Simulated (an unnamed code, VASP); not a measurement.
**Two plane-wave programs on Ni**

```
CELL_PARAMETERS angstrom
0.00000 1.75012 1.75012
1.75012 0.00000 1.75012
1.75012 1.75012 0.00000
ATOMIC_POSITIONS crystal
Ni 0.00000 0.00000 0.00000
```

Alike in both runs: task single point; functional RPBE; k mesh 25 × 25 × 25; occupations fermi-dirac, width 0.1 eV; no spin polarisation.

|  | VASP | unnamed code |
| --- | --- | --- |
| version | VASP 6.6.1 | unnamed code |
| potentials or method | VASP PAW PBE potentials, release 64 (Ni) | plane waves (420 eV) with PAW, scalar-relativistic |
| plane-wave cutoff (eV) | 520 | 420 |
| valence electrons in the cell | 10 | 18 |

|  | VASP | unnamed code | unnamed code less VASP |
| --- | --- | --- | --- |
| pressure (GPa) | 8.4 | 8.2 | -0.15 |

The functional is the same, so the differences come from potentials, cutoffs and numerics. The two sets of potentials don't hold the same shells in valence.

Caveats: the PAW data sets were made with another functional, which shifts forces and pressure a little (VASP); the run has no spin polarisation. Spin polarisation is off, so any magnetic state and its effect on volume and gap are missing.
